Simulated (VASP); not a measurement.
Runs of VASP 6.6.1 on CdO. The structure is cubic, space group Pm-3m (No. 221). Conventional cell: a = 2.777 Å, b = 2.777 Å, c = 2.777 Å, α = 90.00°, β = 90.00°, γ = 90.00°. Cd (site symmetry m-3m) has 8 O at 2.40 Å as nearest neighbours. O (site symmetry m-3m) has 8 Cd at 2.40 Å as nearest neighbours. The cell was built by a generator and needn't be a form met in nature.

```csv
cell,target pressure,gap on the mesh (eV),pressure (GPa)
relaxed to 0.0001 GPa,0.0001 GPa,none,0.0
relaxed to 75 GPa,75 GPa,none,75.0
relaxed to 18 GPa,18 GPa,none,18.0
relaxed to 112.5 GPa,112.5 GPa,0.20,112.5
relaxed to 150 GPa,150 GPa,(a),150.0
relaxed to 45 GPa,45 GPa,none,45.0
```

Alike in all rows: task relaxation of cell and atoms; level LDA; potentials or basis VASP PAW LDA potentials, release 64 (Cd, O); no spin polarisation; k mesh 14 × 14 × 14; cutoff (eV) 520; smearing gaussian 0.1 eV.

Estimate the missing entries.

(a) 0.58.

Caveats: the cell is relaxed towards a set pressure, so the enthalpy falls and the energy may rise.

A k mesh can miss the band edges, and the runs leave out spin-orbit coupling on Cd.

A gap of «none» marks a metal or a gap under the smearing width.

Run times: 6 timed runs behind this (LDA cell relaxation; inputs of 2 atoms) needed 12 to 63 s of wall time each (median 42 s), on one MPI rank of Intel Xeon 6975P-C (Granite Rapids). Launch command: `mpirun -np 1 vasp_std > vasp.out`. The hosts were shared with other jobs, which can slow a run.
